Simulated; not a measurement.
Two states of VN

```
CELL_PARAMETERS angstrom
4.36310 2.18155 2.18155
2.18155 4.36310 2.18155
2.18155 2.18155 4.36310
ATOMIC_POSITIONS crystal
V 0.00000 0.00000 0.00000
V 0.50000 0.50000 0.50000
N 0.25000 0.25000 0.25000
N 0.75000 0.75000 0.75000
```

Method: PBE, with U_eff = 6.48 eV on V d (all-electron-ortho-atomic projectors); PAW, plane waves to 420 eV, 7×7×7 Γ-centred mesh, fermi-dirac occupations (width 0.1 eV), atoms fixed.

State A: no moments (no spin polarisation). State B: V1 up, V2 down (collinear spin).

**Question.** Compare the two self-consistent states.

**Answer.** State B is lower by 846.6 meV an atom at zero smearing.

| state | free energy (meV/atom) | largest moment in a small sphere (μB) | net moment (μB/cell) | gap on mesh (eV) | pressure (GPa) | largest force (eV/Å) |
| --- | --- | --- | --- | --- | --- | --- |
| A | 846.6 | 0.00 | 0.00 | 1.29 | -10.3 | 1.06 |
| B | 0.0 | 1.70 | 0.00 | 2.00 | -4.4 | 0.00 |

Origin: a known structure type with other elements, at an estimated volume, so it need not be a known compound. Caveats: the state breaks the symmetry of the cell; an odd or shifted mesh can miss the band edges, so this level's true gap may be smaller.

Cost: of two timed runs behind this (inputs of 4 atoms), the shorter took 64 s of wall time and the longer 1.7 min, on one thread (processor not recorded). The program was a development build.
